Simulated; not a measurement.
The elements of this relaxed trial crystal are hidden behind letters.

```
lattice vectors (Å)
   6.0772    0.0000    0.0000
   0.0000    6.0772    0.0000
   0.0000    0.0000    6.0772
fractional positions
X 0.5000 0.0000 0.5000
X 0.0000 0.5000 0.5000
X 0.5000 0.5000 0.0000
Z 0.0000 0.0000 0.0000
Q 0.7601 0.7601 0.2399
Q 0.7601 0.2399 0.7601
Q 0.2399 0.7601 0.7601
Q 0.2399 0.2399 0.2399
```

Method: DFT PBE, scalar-relativistic, plane waves, PAW. Settings of the last relaxation (8-atom cell): 420 eV, 6×6×6 k points, Gaussian smearing of 0.10 eV, no spin polarisation.

```
Space group                              : P-43m (No. 215)
Conventional cell                        : a = 6.077 Å
Volume per atom                          : 28.06 Å³
Density                                  : 5.28 g/cm³
Formation energy                         : −0.26 eV/atom
Gap on the 6×6×6 mesh of the 8-atom cell : 0 eV (the bands meet within 0.015 eV)
```

Energies are uncorrected and count from the elements' standard states at the same level.

Question: X is a p-block element of period 5, Z is a p-block element of period 4 and Q is a p-block element of period 4. Which elements are they?

Answer: X = In, Z = Ga, Q = As, so the formula is In3GaAs4. Density times volume gives a mean mass of 5.28 × 28.06/1.6605 = 89.2 u per atom, and this set has 89.2 u. In has 4 As at 2.67 Å; around Ga lie 4 As at 2.52 Å; around As lie 1 Ga at 2.52 Å and 3 In at 2.67 Å. Other sets within the hints have nearly the same mass, so mass alone doesn't settle it; this one was computed.

The zero gap may come from the functional, which often closes small gaps. A later test with randomly moved atoms came back to the same energy, though modes that don't fit the test's cell weren't probed.

Cost: of two of the runs behind this (PBE cell relaxation; inputs of 8 atoms), the shorter took 32 s of wall time and the longer 2.5 min, on one thread of Arm Neoverse V1. Launch command: `dft run input.yaml --threads 1 --pin off --max-ram 2560MiB --backend cpu --events-out ev --progress --plain --runs-dir out`. The hosts were shared, so the times are rough. The program was a development build.
